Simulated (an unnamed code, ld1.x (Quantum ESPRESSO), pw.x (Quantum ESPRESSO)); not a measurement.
## Equation-of-state test of one TM potential (Sb (Z = 51))

Sb (Z = 51), norm-conserving Troullier–Martins (Kleinman–Bylander form), made with ld1.x (Quantum ESPRESSO) 7.5 (PBE, scalar-relativistic). Core [Kr] 4d10, reference 5s2 5p3. Waves: 5s (bound): rc 1.85 bohr; 5p (bound): rc 1.72 bohr. Local part: the p channel. Core correction: a·sin(br)/r model core inside 1.80 bohr.

Crystal test: bcc Sb in pw.x 7.5, no spin, 12³ k-points, Fermi–Dirac smearing 0.01 Ry, cutoffs 85/340 Ry. The reference is all-electron LAPW (unnamed code) with the same functional, mesh and smearing; V0 and B0 come from Birch–Murnaghan fits to the pressures at five volumes. Errors are pseudo minus all-electron; Δ is the rms difference of the E(V) curves that follow from these fits, minima aligned, over ±6 % about the mean V0. Mesh and smearing are coarse, so the numbers serve the comparison and aren't converged zero-temperature values; the lattice is a test structure that the element need not adopt.

All-electron: a0 = 3.792 Å (V0 = 27.25 Å³/atom), B0 = 60.7 GPa.

Problem. How far does the potential miss the all-electron equation of state?

Solution. mean pressure error (GPa): -6.58. The pressure does not cross zero within the volumes sampled, so no fit is given. This is a poor potential for the solid. Note: ghost state, extra bound levels that the all-electron valence spectrum of the same l lacks: s at -133.6 eV. A true bound ghost makes a file unfit for plane-wave use.

| V (Å³/atom) | P all-electron (GPa) | P pseudo (GPa) |
| --- | --- | --- |
| 25.918 | 3.42 | -5.69 |
| 26.600 | 1.55 | -6.15 |
| 27.282 | -0.06 | -6.52 |
| 27.964 | -1.47 | -6.81 |
| 28.646 | -2.70 | -7.02 |

Problem. At the middle volume, how do free energy and pressure move when the wave cutoff is lowered (ecutrho kept at four times it)?

Solution.

```csv
cutoff (Ry),shift of F (meV/atom),shift of P (GPa)
38,+2137.5,-31.23
51,+329.0,-6.51
68,+175.8,-3.66
```

Input at the middle volume:

```
&control
  calculation='scf', prefix='x', pseudo_dir='./', outdir='./tmp', tstress=.true., disk_io='none'
/
&system
  ibrav=0, nat=1, ntyp=1, ecutwfc=85, ecutrho=340, nbnd=9,
  occupations='smearing', smearing='fd', degauss=0.01
/
&electrons
  conv_thr=1e-09, mixing_beta=0.4, electron_maxstep=70
/
ATOMIC_SPECIES
Sb 1.0 Sb.UPF
CELL_PARAMETERS angstrom
  -1.89643839 1.89643839 1.89643839
  1.89643839 -1.89643839 1.89643839
  1.89643839 1.89643839 -1.89643839
ATOMIC_POSITIONS crystal
Sb 0.0000 0.0000 0.0000
K_POINTS automatic
12 12 12 0 0 0
```

```bash
pw.x < Sb.scf.in > Sb.scf.out
```

Lines of the output:

```
Message from routine setup:
     using ibrav=0 with symmetry is DISCOURAGED, use correct ibrav instead
     lattice parameter (alat)  =       6.2072  a.u.
     unit-cell volume          =     184.1081 (a.u.)^3
     number of electrons       =         5.00
     number of Kohn-Sham states=            9
     kinetic-energy cutoff     =      85.0000  Ry
     charge density cutoff     =     340.0000  Ry
     scf convergence threshold =      1.0E-09
     Exchange-correlation= PBE
     number of k points=    72  Fermi-Dirac smearing, width (Ry)=  0.0100
     iteration #  1     ecut=    85.00 Ry     beta= 0.40
     total energy              =     -31.32148713 Ry
     estimated scf accuracy    <       4.25999211 Ry
     iteration #  2     ecut=    85.00 Ry     beta= 0.40
     total energy              =     -30.25040438 Ry
     estimated scf accuracy    <       1.39744835 Ry
     iteration #  3     ecut=    85.00 Ry     beta= 0.40
     total energy              =     -30.33506916 Ry
     estimated scf accuracy    <       0.01086151 Ry
     iteration #  4     ecut=    85.00 Ry     beta= 0.40
     total energy              =     -30.33612875 Ry
     estimated scf accuracy    <       0.00035005 Ry
     iteration #  5     ecut=    85.00 Ry     beta= 0.40
     total energy              =     -30.33614598 Ry
     estimated scf accuracy    <       0.00000411 Ry
     iteration #  6     ecut=    85.00 Ry     beta= 0.40
     total energy              =     -30.33614667 Ry
     estimated scf accuracy    <       0.00000080 Ry
     iteration #  7     ecut=    85.00 Ry     beta= 0.40
     total energy              =     -30.33614665 Ry
     estimated scf accuracy    <       0.00000007 Ry
     iteration #  8     ecut=    85.00 Ry     beta= 0.40
     total energy              =     -30.33614666 Ry
     estimated scf accuracy    <          1.9E-09 Ry
     iteration #  9     ecut=    85.00 Ry     beta= 0.40
     the Fermi energy is     4.8254 ev
!    total energy              =     -30.33614666 Ry
     estimated scf accuracy    <          3.4E-10 Ry
     smearing contrib. (-TS)   =      -0.00259241 Ry
     The total energy is F=E-TS. E is the sum of the following terms:
     one-electron contribution =     -13.06700570 Ry
     hartree contribution      =       4.18504986 Ry
     xc contribution           =      -8.75807105 Ry
     ewald contribution        =     -12.69352736 Ry
     convergence has been achieved in   9 iterations
          total   stress  (Ry/bohr**3)                   (kbar)     P=      -65.19
     Message from routine punch:
     Nothing written, as per user request (disk_io='none')
```

The run at the middle volume (72 k-points, 9 iterations) took about 17 s on one core of a shared host (Neoverse-V2, 32 threads, 247 GiB, load 19).
